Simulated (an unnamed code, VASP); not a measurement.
**LiBr in VASP and in the unnamed code**

```
Li Br
1.0
     4.19049    0.00000    0.00000
    -2.09524    3.62907    0.00000
     0.00000    0.00000    6.75323
Li Br
2 2
Cartesian
  0.0000 0.0000 -0.0141
  0.0000 2.4194 3.3625
  0.0000 0.0000 2.5465
  0.0000 2.4194 5.9232
```

The cell was built by a generator and needn't be a form met in nature.

Alike in both runs: functional PBE; k mesh 6 × 6 × 4; occupations gaussian, width 0.02 eV; no spin polarisation.

The unnamed code relaxed the structure, and its values are those at the end. VASP's run is a single point on that final structure, the one shown.

|  | VASP | unnamed code |
| --- | --- | --- |
| version | VASP 6.6.1 | unnamed code |
| potentials or method | VASP PAW PBE potentials, release 64 (Li_sv, Br) | scalar-relativistic, plane waves, PAW |
| plane-wave cutoff (eV) | 520 | 420 |
| valence electrons in the cell | 20 | 20 |

|  | VASP | unnamed code | unnamed code less VASP |
| --- | --- | --- | --- |
| gap on the k mesh at the Fermi level (eV) | 4.92 | 4.91 | -0.005 |
| least direct gap on the mesh (eV) | 4.92 | 4.91 | -0.005 |

The functional is the same, so the differences come from potentials, cutoffs and numerics.

 A k mesh can miss the band edges.

How long it took:

|  | VASP | unnamed code |
| --- | --- | --- |
| wall time | not given | 19 s |
| run on | 1 core | 1 thread |
| processor | Intel Xeon Platinum 8488C (Sapphire Rapids) | Arm Neoverse V1 |
| launch command | `mpirun -np 1 vasp_std > vasp.out` | `dft run input.yaml --threads 1 --pin off --max-ram 2560MiB --backend cpu --events-out ev --progress --plain --runs-dir out` |

Each time is that of a single run on a shared host, so it is rough. The unnamed code's time covers its whole relaxation, of 5 steps. The unnamed code was a development build.
